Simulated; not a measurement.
**ThMg2 (MgCu2 type): equation of state**

An exercise on one series of results from a longer session: the logs are not shown, and one member is left open.

Program: an electronic-structure code. Level of theory: DFT PBE, scalar-relativistic, plane waves, PAW. These are calculated values, not measurements.

2 further runs of the same task are left out: 2 set aside as unsound or not needed.

## The starting structure

Symmetry: Fd-3m, No. 227, cubic system. Conventional cell: a = 8.558 Å, b = 8.558 Å, c = 8.558 Å, α = 90.00°, β = 90.00°, γ = 90.00°. Th (site symmetry -43m) has 12 Mg at 3.55 Å and 4 Th at 3.71 Å as nearest neighbours. Around Mg (site symmetry -3m) lie 6 Mg at 3.03 Å.

As a file:

```xyz
6
Lattice="0.0000 4.2790 4.2790 4.2790 0.0000 4.2790 4.2790 4.2790 0.0000" Properties=species:S:1:pos:R:3 pbc="T T T"
Th    6.4184    6.4184    6.4184
Th    4.2790    4.2790    4.2790
Mg    1.0697    1.0697    1.0697
Mg    1.0697    3.2092    3.2092
Mg    3.2092    1.0697    3.2092
Mg    3.2092    3.2092    1.0697
```

An earlier run at PBE left this cell at 26.115 Å³/atom and -0.01 GPa (6×6×6 mesh).

Volume factors to run: 0.980, 1.020, 0.960, 1.040, 1.070, 1.100.

Set-up of the first run:

The input, input.yaml:

```yaml
crystal:
  lattice:
    - [0.0, 4.2502332932, 4.2502332932]
    - [4.2502332932, 0.0, 4.2502332932]
    - [4.2502332932, 4.2502332932, 0.0]
  atoms:
    - { symbol: Th, position: [0.75, 0.75, 0.75] }
    - { symbol: Th, position: [0.5, 0.5, 0.5] }
    - { symbol: Mg, position: [0.125, 0.125, 0.125] }
    - { symbol: Mg, position: [0.625, 0.125, 0.125] }
    - { symbol: Mg, position: [0.125, 0.625, 0.125] }
    - { symbol: Mg, position: [0.125, 0.125, 0.625] }
basis:
  ecutwfc: 420
  ecutrho_ratio: 4
kpoints:
  mp_grid: { grid: [6, 6, 6] }
hamiltonian:
  xc: pbe
scf:
  occupations: { method: gaussian, width: 0.05 }
output:
  forces: true
  stress: true
  eigenvalues: true
```

Started as:

```bash
> dft run input.yaml --threads 4 --pin off --max-ram 8192MiB --backend cpu --events-out ev --progress --plain --runs-dir out
```

Among the steps run: Scaling the volume by 0.980; Scaling the volume by 1.020; Scaling the volume by 0.960; Scaling the volume by 1.040; Volume × 1.070; At 1.100 of the relaxed volume.

One table of the session follows, with a row left open; its other results are not shown here.

It belongs to the step «Energy and pressure against volume». 

```
volume (Å³/atom)  energy (meV/atom)  pressure (GPa)
          25.070               7.00            2.22
          25.593                  ?               ?
          26.115               0.00           -0.01
          26.637               1.62           -0.97
          27.160               6.24           -1.85
          27.943              18.21           -3.01
          28.727              35.50           -4.02
```

Estimate the missing values for volume (Å³/atom) = 25.593.

Worked estimate for «energy (meV/atom)». A straight line through the neighbours (25.070, 7.00) and (26.115, 0.00) gives 7.00 + (0.00 − 7.00) × (25.593 − 25.070) / (26.115 − 25.070) = 3.50; a parabola fitted to 3 rows on both sides gives 1.79.

**Answer.** energy (meV/atom): 1.68; pressure (GPa): 1.05. In «energy (meV/atom)» the line misses by +1.82 and the parabola by +0.11.

Time and hardware: 7 of the runs behind this (PBE single point; inputs of 6 atoms) took 2.8 to 25 s of wall time each (median 2.9 s), on 4 threads of Arm Neoverse N1. The hosts were shared, and the program was a development build.
